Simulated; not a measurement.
# EuAl$_{4}$Si$_{2}$Ni, relaxation

input.yaml:

```yaml
crystal:
  lattice:
    - [4.186021, 0.049029, 0.027215]
    - [0.049029, 3.972285, -0.022569]
    - [0.053658, -0.044498, 7.977361]
  atoms:
    - { symbol: Eu, position: [0.023094, 0.060563, 0.466824] }
    - { symbol: Ni, position: [0.003627, 0.999284, 0.967929] }
    - { symbol: Al, position: [0.999227, 0.534586, 0.169978] }
    - { symbol: Al, position: [0.507149, 0.049231, 0.173976] }
    - { symbol: Al, position: [0.031708, 0.478019, 0.860749] }
    - { symbol: Al, position: [0.487802, 0.022229, 0.840713] }
    - { symbol: Si, position: [0.491972, 0.543043, 0.365517] }
    - { symbol: Si, position: [0.556732, 0.528931, 0.626738] }
kpoints:
  mp_grid: { grid: [4, 5, 3], shift: [0.0, 0.5, 0.5] }
magnetization:
  spin_polarized: true
scf:
  occupations: { method: gaussian, width: 0.0595 }
  lower_state_search: "off"
hamiltonian:
  pseudopotentials: { kind: paw }
  xc: pbe
  hubbard:
    projectors: all-electron-ortho-atomic
    sites:
      - { species: Eu, l: f, u_eff: 3.92 }
      - { species: Ni, l: d, u_eff: 3.48 }
basis:
  ecutwfc: 420
  fft_grid_basis: typed
relax:
  max_steps: 40
  cell: { p_target: 0.0 }
  f_tol: 0.03
output:
  forces: true
  stress: true
  eigenvalues: true
  bader: false
  populations: true
  elf: true
  write_potential: true
  volumetric_format: npy
  dos:
    e_range: [-12, 8]
    de: 0.05
    projected: { site_lists: { Al: [Al], Eu: [Eu], Ni: [Ni], Si: [Si] } }
checkpoint:
  read: saved_state
```

The command:

```bash
dft run input.yaml --threads 2 --pin off --max-ram 4096MiB --backend cpu --events-out ev --progress --plain --runs-dir out
```

Origin of the cell: a cell with a point defect, so it need not be a known compound.

The saved state is a converged single point of the same cell, with its larger moments on Eu1 up.

Steps («new basis» is an SCF on plane waves selected anew at the same cell):

```tsv
step	ΔF (meV/atom)	max force component (eV/Å)	P (GPa)	volume (Å³)	SCF iterations	step was
1	0.0	3.645	10.84	132.62	9	accepted
2	-172.3	2.011	3.59	137.23	10	accepted
3	-236.2	0.299	-0.28	140.67	12	accepted
4	-237.4	0.038	0.25	139.61	10	accepted
5	-237.6	0.014	-0.02	140.08	7	accepted
6	-237.6	0.007	-0.01	140.08	8	accepted
7	-238.0	0.007	0.02	140.08	8	new basis
```

Before:

Space group P1 (No. 1); the run's cell has a = 4.186 Å, b = 3.973 Å, c = 7.978 Å, α = 90.64°, β = 89.25°, γ = 88.62°. Shortest distances: Al–Ni 2.10 Å, Si–Si 2.11 Å, Al–Si 2.47 Å, Al–Al 2.48 Å, Eu–Si 2.89 Å, Al–Eu 3.04 Å.

After:

Space group Pmmm (No. 47); the run's cell has a = 4.189 Å, b = 4.113 Å, c = 8.129 Å, α = 90.01°, β = 89.99°, γ = 89.98°. Shortest distances: Si–Si 2.38 Å, Al–Ni 2.45 Å, Al–Si 2.58 Å, Al–Al 2.65 Å, Eu–Si 3.17 Å, Al–Eu 3.41 Å.

```
CELL_PARAMETERS angstrom
4.18936 0.00024 0.00003
0.00112 4.11337 -0.00042
0.00092 -0.00074 8.12907
ATOMIC_POSITIONS crystal
Eu 0.01271 0.02704 0.49644
Ni 0.01256 0.02695 0.99650
Al 0.01277 0.52690 0.16174
Al 0.51281 0.02689 0.15948
Al 0.01252 0.52702 0.83158
Al 0.51249 0.02718 0.83358
Si 0.51284 0.52686 0.35037
Si 0.51263 0.52705 0.64273
```

* Free energy lowered by: 238.0 meV/atom
* Volume change: 5.63 %
* Final pressure: 0.02 GPa
* Relaxation steps listed: 7
* Site moments at the end (small spheres, which read low): Eu1 +6.8 μB
* Total moment: 7.00 μB

Caveats: no spin-orbit coupling, though heavy elements are present; the k mesh is coarse if the cell is a metal; the magnetic state was chosen at the start cell and may not be the lowest after relaxing.

Time: 2.8 min on 2 threads of Intel(R) Xeon(R) 6975P-C (Granite Rapids), on a shared host, peak memory 0.73 GiB, from a saved density.
